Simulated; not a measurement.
# A free layer of TiO2, part 3 of 3

The task, for TiO2: relax the free sheet, then compute the sheet's bands, levels and charges.

DFT PBE+D3(BJ), scalar-relativistic, plane waves, PAW. The steps go on from the part before.

**5. Bands, density of states and charges of the sheet**

input.yaml

```yaml
crystal:
  lattice:
    - [2.9768739636, 0.0, 0.0]
    - [-1.4884369818, 2.5780484763, 0.0]
    - [0.0, 0.0, 32.0]
  atoms:
    - { symbol: Ti, position: [0.0, 0.0, 0.5] }
    - { symbol: O, position: [0.3333333333, 0.6666666667, 0.5302843594] }
    - { symbol: O, position: [0.6666666667, 0.3333333333, 0.4697156406] }
  periodic: [true, true, false]
basis:
  ecutwfc: 420
kpoints:
  mp_grid: { grid: [12, 12, 1] }
  band_path:
    path:
      - [0, 0, 0]
      - [0.5, 0, 0]
      - [0.3333333333333, 0.3333333333333, 0]
      - [0, 0, 0]
    npoints: 16
hamiltonian:
  xc: pbe
  dispersion: d3bj
scf:
  occupations: { method: gaussian, width: 0.02 }
output:
  forces: true
  stress: true
  eigenvalues: true
  populations: true
  dos: { projected: true, de: 0.02, nscf_kmesh: { grid: [24, 24, 1] } }
  bader: true
  write_density: true
  write_potential: true
  elf: true
  volumetric_format: npy
```

Launch:

```sh
> dft run input.yaml --threads 2 --pin off --max-ram 5120MiB --backend cpu --events-out ev --progress --plain --runs-dir out
```

Standard output:

```text
Warning: RAYON_NUM_THREADS=2 ignored (pool sized by the plan → 2); use --threads N
Engine: dft, x86_64-unknown-linux-gnu
Pseudopotentials: kind: paw
Pseudopotential: Ti, paw, valence charge 12, recommended cutoff 420 eV (normal), Ti.paw
Pseudopotential: O, paw, valence charge 6, recommended cutoff 420 eV (normal), O.paw
Functional definition: PBE
  parameter kappa = 0.804
  parameter beta = 0.06672455060314922
  exchange = pbe_x(kappa = kappa, mu = beta*pi^2/3)
  correlation = pbe_c(beta = beta)
Crystal: 3 atoms, lattice volume = 245.585 Å³
Basis set: ecut = 420 eV, 4691 PW (Γ), exchange–correlation on 40×40×432 points (8 copies of the dense FFT grid, shifted against one another)
Bands: 16, of which v1, the nominal top of the filled ones, is band 12 counted from 1 (11 counted from 0)
Symmetry: 12 space group operations
Space group: P-3m1 (ITA 164), of the structure as read, at distance tolerance 6.3e-5 Å
k-points: 19 of 144
Non-local potential: Ti, projectors of the file, l = 0: 3, l = 1: 2, l = 2: 3, l = 3: 1
Non-local potential: O, projectors of the file, l = 0: 2, l = 1: 2, l = 2: 1
PAW form: soft (Blöchl's): semilocal exchange-correlation on the pseudo side does not see the compensation charge
PAW one-centre angular grid: Ti, 590 points (default); XC on 64 Gauss nodes
PAW one-centre angular grid: O, 110 points (default); XC on 64 Gauss nodes
Initial density: superposition of atomic densities (neutral atoms: chi_scale 0, normalization atom), corrected by the library's trained network
Initial wavefunctions: pseudopotential atomic-orbital guess
Functional: x = pbe(κ = 0.804, μ = 0.2195149727645171), c = pbe(β = 0.06672455060314922)
SCF iter   1: F=—  HF=-3638.721853 eV  |F-HF|=—  |Δ(HF+E_count)|=         —  Δρ=2.07e-3  dr2=4.24e-3  ethr=1.77e-3  ⟨swp⟩=11.5  Hψ=2422  notcnv=0
preconditioner: auto → Resta (q_TF=auto, 1.852 Å⁻¹)  ε∞=1.9  [insulator: Δε(μ)=2.744 eV  Ē_g=9.972 eV  σ=0.020 eV  W_gap=1.00  n_scr=18 (ndim 8)  ℏωp=9.5 eV  f_vac=0.842  D(μ)=0.00/eV (n_scr^D=0)  ε∞_Penn≈1.9  vacuum switching on, ρ_ref=7.2e-3 e/Å³]
SCF iter   2: F=—  HF=-3638.721731 eV  |F-HF|=—  |Δ(HF+E_count)|=   1.22e-4  Δρ=1.38e-3  dr2=3.37e-3  ethr=1.77e-5  ⟨swp⟩=4.2  Hψ=991  notcnv=0
SCF iter   3: F=—  HF=-3638.721512 eV  |F-HF|=—  |Δ(HF+E_count)|=   2.19e-4  Δρ=8.47e-4  dr2=1.28e-3  ethr=1.40e-5  ⟨swp⟩=3.3  Hψ=642  notcnv=0
SCF iter   4: F=—  HF=-3638.721486 eV  |F-HF|=—  |Δ(HF+E_count)|=   2.59e-5  Δρ=2.87e-4  dr2=1.48e-4  ethr=5.33e-6  ⟨swp⟩=2.4  Hψ=502  notcnv=0
SCF iter   5: F=—  HF=-3638.721540 eV  |F-HF|=—  |Δ(HF+E_count)|=   5.42e-5  Δρ=3.45e-5  dr2=1.59e-6  ethr=6.16e-7  ⟨swp⟩=3.2  Hψ=682  notcnv=0
SCF iter   6: F=—  HF=-3638.721656 eV  |F-HF|=—  |Δ(HF+E_count)|=   1.16e-4  Δρ=1.11e-5  dr2=1.86e-7  ethr=6.61e-9  ⟨swp⟩=3.5  Hψ=646  notcnv=0
SCF iter   7: F=-3638.721656 eV  HF=-3638.721656 eV  |F-HF|=1.81e-9  |Δ(HF+E_count)|=   2.56e-7  Δρ=2.67e-6  dr2=1.02e-8  ethr=4.17e-10  ⟨swp⟩=17.7  Hψ=3132  notcnv=0
SCF 1 converged in 7 iterations: F = -3638.721656 eV  dr2 = 1.02e-8
NSCF: frozen V_eff on 49 k-points
NSCF: frozen V_eff on 61 k-points
WARN: The output density's exchange-correlation potential varies sharply where the density is thin. Do not read a vacuum level from v_tot or v_xc, or from such a field of the output density. On a cell that repeats whose density bears no net charge and no dipole along the vacuum's axis use v_es (v_loc + v_h of the components); under efield.dipole_correction with no amplitude use v_es + v_field, which holds any external_charges[].barrier, or the levels of the report's work_function block, which leave it out; under a non-zero efield.amplitude the vacuum is tilted and has no level; on a cell that repeats and bears such a dipole with no correction it is tilted too, and efield.dipole_correction with no amplitude gives each side of its ramp a level where efield: is served; in a cell that repeats whose density bears a net charge (total_charge, or a fill off its count) it is curved and has none; of a slab under crystal.periodic whose density bears no net charge use v_es, which has a level on each side, short of where the two are joined; of another it falls or rises all the way out and has none; of a slab beside external_charges read slab_vacuum_level instead, which it has where they leave it neutral. The grid or the basis barely resolves most such structure, and the values can differ between equally converged runs; as a rule a tighter scf.convergence.dr2_threshold does not remove it. Where the density itself ripples (under the LDA too) a higher basis.ecutwfc lessens it. The files hold the spikes' plane waves up to the density's cutoff. Files: v_tot_of_output_density and the like, and their columns of v_z.tsv (output.write_potential); v_xc_of_output_density and the like, and their columns of v_comp_z.tsv (output.write_potential_components). Measured: with its Gaussian average of σ = 0.25 Å subtracted twice, the exchange-correlation potential is over 0.1 eV at 28 of the grid points where the equally averaged density (valence and model cores) is under 1e-3 e/Å³, and 0.147 eV at the most among them, at an averaged density of 1.4e-6 e/Å³. The input density's (outcome.potential() and, of a run that writes arrays, v_tot and v_xc) is over 0.1 eV, so measured, at 26 points of its own thin density, 0.183 eV at the most. See output.write_potential in the manual, Limitations
SCF converged after 7 iterations
Free energy (F): -3638.721656 eV
Harris-Foulkes:  -3638.721656 eV  (|F-HF|=1.81e-9)
Internal energy: -3638.721656 eV  (E = F + TS)
E sigma→0 (E₀):  -3638.721656 eV
Fermi energy:    -6.956790 eV
--- Per-component energies (eV) ---
  E_band       = -598.470091
  E_kinetic    = 622.615586
  E_local      = -49376.584441  (includes V_loc(G=0)·N_el)
  E_nonlocal   = 98.359973
  E_hartree    = 24303.308864
  E_xc         = -246.206488
  E_vxc        = -311.761380  (∫ρ·V_xc dr)
  E_paw        = -1360.784850  (= ΣΔE_a)
  E_vpaw       = -237.719936  (= ΣTr[D̂ρ^β])
  E_aug_tail   = 0.005129  (compensation charges beyond the density's cutoff)
  E_ewald      = 22320.969524
  E_disp       = -0.404952  (pairwise vdW)
  E_smearing   = -0.000000  (= −TS)
  E_closure    = -0.000000  (closes the sum)
  Σ components = -3638.721656   (vs F -3638.721656, Δ=0.00e0)
--- Forces (eV/Å), atoms counted from 1 ---
  atom   1  Ti     0.00000000    -0.00000000     0.00000000
  atom   2  O      0.00000000    -0.00000000    -0.00106618
  atom   3  O      0.00000000     0.00000000     0.00106618
  max |Σ_I F_I| component: 2.17e-19 eV/Å
--- 2D stress c σ (N/m, compression-positive) ---
       -0.006651       0.000000       0.000000
        0.000000      -0.006651       0.000000
        0.000000       0.000000       0.000000
  P = ½ c Tr σ = -0.0067 N/m
--- Band table (eV; the first three rows and the last of 19) ---
  k-point 0: bands = ["-64.5866", "-40.8595", "-40.5749", "-40.5749", "-25.7424", "-23.9653", "-11.9862", "-11.9275", "-11.9275", "-8.9705", "-8.4859", "-8.4859", "-5.5749", "-5.5749", "-3.8627", "-1.3789"]
  k-point 1: bands = ["-64.5816", "-40.8505", "-40.6173", "-40.5828", "-25.6499", "-24.0127", "-11.9791", "-11.8858", "-11.8554", "-8.9030", "-8.7602", "-8.6418", "-5.4767", "-5.4062", "-3.8891", "-1.6288"]
  k-point 2: bands = ["-64.5679", "-40.8267", "-40.7308", "-40.6043", "-25.3989", "-24.1366", "-12.0587", "-11.6612", "-11.6131", "-9.6526", "-8.9814", "-8.5066", "-5.3114", "-5.0426", "-3.9780", "-2.0741"]
  k-point 18: bands = ["-64.5019", "-40.9830", "-40.9830", "-40.7065", "-24.4172", "-24.4172", "-11.8043", "-11.8043", "-11.0803", "-9.7666", "-9.7666", "-9.3919", "-5.3471", "-4.2877", "-4.2877", "-1.9518"]
--- Löwdin populations: 3 sites ---
  site symbol       q [e]
     0     Ti     10.6574
     1      O      6.6239
     2      O      6.6239
  spilling = 0.003950 (of n_electrons = 24.000000)
--- Bader charges: 3 sites ---
  site symbol  charge [e]  shift [e]
     0     Ti      2.2269     0.0035
     1      O     -1.1134     0.0018
     2      O     -1.1134     0.0018
  estimated error of the sums over rays = 6.2e-4 e
```

Wall time 13 s (2 threads of Intel Xeon 6975P-C (Granite Rapids), shared host); peak memory 0.54 GiB.

From the log: gap 2.74 eV; ionisation potential 8.31 eV; electron affinity 5.57 eV.

Plane-averaged electrostatic potential energy of an electron across the slab, counted from the valence-band top:

(z (Å), V (eV)): (9.19, 8.31), (9.48, 8.31), (9.78, 8.31), (10.07, 8.31), (10.37, 8.31), (10.67, 8.31), (10.96, 8.31), (11.26, 8.31), (11.56, 8.31), (11.85, 8.31), (12.15, 8.31), (12.44, 8.31), (12.74, 8.31), (13.04, 8.30), (13.33, 8.26), (13.63, 8.15), (13.93, 7.84), (14.22, 6.93), (14.52, 3.04), (14.81, -2.71), (15.11, -7.10), (15.41, -9.85), (15.70, -10.45), (16.00, -11.37), (16.30, -10.45), (16.59, -9.85), (16.89, -7.10), (17.19, -2.71), (17.48, 3.04), (17.78, 6.93), (18.07, 7.84), (18.37, 8.15), (18.67, 8.26), (18.96, 8.30), (19.26, 8.31), (19.56, 8.31), (19.85, 8.31), (20.15, 8.31), (20.44, 8.31), (20.74, 8.31), (21.04, 8.31), (21.33, 8.31), (21.63, 8.31), (21.93, 8.31), (22.22, 8.31), (22.52, 8.31), (22.81, 8.31)

By site:

```
atom  Löwdin electrons  Bader charge (e)  Bader volume (Å³)
 Ti1             10.66             +2.23                7.2
  O2              6.62             -1.11               15.2
  O3              6.62             -1.11               15.2
```

bands.tsv at the labelled points (eV, zero at the valence-band top; the bands nearest the gap):

| point | band 9 | band 10 | band 11 | band 12 | band 13 | band 14 | band 15 | band 16 |
| --- | --- | --- | --- | --- | --- | --- | --- | --- |
| Γ | -3.61 | -0.66 | -0.17 | -0.17 | 2.74 | 2.74 | 4.45 | 6.94 |
| M | -2.55 | -1.72 | -1.18 | -0.66 | 2.97 | 3.80 | 3.88 | 6.42 |
| K | -2.77 | -1.45 | -1.45 | -1.08 | 2.97 | 4.03 | 4.03 | 6.36 |
| Γ | -3.61 | -0.66 | -0.17 | -0.17 | 2.74 | 2.74 | 4.45 | 6.94 |

Highest filled and lowest empty level along the path:

```
distance (1/Å)  highest filled (eV)  lowest empty (eV)
          0.00                -0.17               2.74
          0.30                -0.34               2.92
          0.61                -0.04               3.12
          0.91                -0.38               3.10
          1.22                -0.66               2.97
          1.39                -0.68               3.02
          1.57                -0.75               3.06
          1.75                -0.92               3.01
          1.92                -1.08               2.97
          2.27                -0.54               3.24
          2.63                -0.02               3.44
          2.98                -0.23               3.04
          3.33                -0.17               2.74
```

States per cell in windows of 1 eV, from dos.tsv and pdos.tsv (zero at the valence-band top):

```
from  to  total  Ti 3d  O 2p
  -4  -3   3.66   0.99  2.52
  -3  -2   2.00   0.33  1.56
  -2  -1   3.31   0.46  2.71
  -1   0   2.43   0.08  2.31
   0   1   0.03   0.00  0.03
   1   2   0.00   0.00  0.00
   2   3   0.40   0.36  0.03
   3   4   4.72   3.94  0.68
   4   5   0.88   0.64  0.21
```

The solved bands begin to run out at 6.0 eV, so nothing above is shown.

A further 13 or so states lie below the table's range.

Density in a lattice plane of the grid's cell (edges 2.98 and 32.00 Å, at 0.000 of the third edge), which holds Ti.

Ten even steps from '0' (0.00 e/Å³) to '9' (10.02 e/Å³):
```
000000
000000
000000
000000
000000
000000
000000
000000
000000
950005
000000
000000
000000
000000
000000
000000
000000
000000
000000
000000
```
Columns run along the first of these edges and rows up along the second, over one cell in 6 and 20 even steps from the bottom left corner. Atoms in the plane (fractional): Ti at (0.00, 0.50).

ELF in the same plane.

Ten even steps from '0' (0.00) to '9' (0.57):
```
000000
000000
000000
000000
000000
000000
000000
000000
017971
091219
017971
000000
000000
000000
000000
000000
000000
000000
000000
000000
```
Columns run along the first of these edges and rows up along the second, over one cell in 6 and 20 even steps from the bottom left corner. Atoms in the plane (fractional): Ti at (0.00, 0.50).

Both are smooth fields of the valence electrons: close to the nuclei they are not physical.

Outside the cores ELF peaks at 0.85 in the shell around O, 0.6 Å from O.

**6. The same system, input altered**

input.yaml

```yaml
crystal:
  lattice:
    - [2.9768739636, 0.0, 0.0]
    - [-1.4884369818, 2.5780484763, 0.0]
    - [0.0, 0.0, 32.0]
  atoms:
    - { symbol: Ti, position: [0.0, 0.0, 0.5] }
    - { symbol: O, position: [0.3333333333, 0.6666666667, 0.5302843594] }
    - { symbol: O, position: [0.6666666667, 0.3333333333, 0.4697156406] }
  periodic: [true, true, false]
basis:
  ecutwfc: 420
  ecutrho_ratio: 2
kpoints:
  mp_grid: { grid: [12, 12, 1] }
hamiltonian:
  xc: pbe
  dispersion: d3bj
scf:
  occupations: { method: gaussian, width: 0.02 }
  max_iter: 50
output:
  forces: true
  eigenvalues: true
  stress: true
```

Launch:

```sh
> dft run input.yaml --threads 2 --pin off --max-ram 5120MiB --backend cpu --events-out ev --progress --plain --runs-dir out
```

Standard output, shortened:

```text
Warning: basis.ecutrho_ratio = 2 (ecutrho = 840 eV) is below the records' recommended 1680 eV
settings of this run that can trade accuracy for cost: basis.ecutrho_ratio < 4. Do not mix this run's numbers with those of runs without the same settings; the input reference describes each key
Warning: RAYON_NUM_THREADS=2 ignored (pool sized by the plan → 2); use --threads N
[...]
[... 2 set-up lines as earlier in the session ...]
[...]
        0.461691       0.000000       0.000000
        0.000000       0.461691       0.000000
        0.000000       0.000000       0.000000
  P = ½ c Tr σ = 0.4617 N/m
--- Band table (eV; the first three rows and the last of 19) ---
  k-point 0: bands = ["-64.5866", "-40.8603", "-40.5747", "-40.5747", "-25.7382", "-23.9606", "-11.9864", "-11.9272", "-11.9272", "-8.9718", "-8.4854", "-8.4854", "-5.5743", "-5.5743", "-3.8626", "-1.3797"]
[...]
settings of this run that can trade accuracy for cost: basis.ecutrho_ratio < 4. Do not mix this run's numbers with those of runs without the same settings; the input reference describes each key
```

Run time: 2 s. Hardware: 2 threads of Intel Xeon 6975P-C (Granite Rapids), shared host; peak memory 0.48 GiB.

**7. A look at that input**

This run ends as converged, with warnings (cutoff below recommended). Its log warns: «basis.ecutrho_ratio = 2 (ecutrho = 840 eV) is below the records' recommended 1680 eV»

Look at the input: basis.ecutrho_ratio is 2. The density cutoff must be at least four times the energy cutoff of the waves.

The way back: delete basis.ecutrho_ratio (the default then holds).

```
    run     ending   energy change  gap (eV)  force (eV/Å)  cycles  time
 step 5  converged               0      2.76          0.00       7  13 s
altered  converged  -10.0 meV/atom      2.77          0.00       7   2 s
```

Changing the numerical grids moves the energy by -10.0 meV/atom. The log warns that the cutoff is under what these potentials recommend, so the shift holds truncation error.

**8. What came out**

What follows sums up all 3 parts.

```
                   quantity                                                                        value
        sheet: relaxed cell  a = 2.977 Å, b = 2.977 Å, c = 32.000 Å, α = 90.00°, β = 90.00°, γ = 120.00°
sheet: space group (0.01 Å)                                                              P-3m1 (No. 164)
                        gap                                                                      2.74 eV
       ionisation potential                                                                      8.31 eV
          electron affinity                                                                      5.57 eV
              Bader charges                                                          Ti +2.23, O -1.11 e
```

What this shows: The sheet has a gap of 2.74 eV, indirect on the path, with the valence top between K and Γ and the conduction bottom at Γ. Of the projected weight, the top eV of the valence band is O 2p (96 %), and the lowest eV of the conduction band Ti 3d (85 %). Bader charges of up to 2.2 e point to polar bonding.

The gaps are Kohn-Sham values of a semilocal functional, not quasiparticle or optical gaps. Such gaps usually fall short of the measured ones.
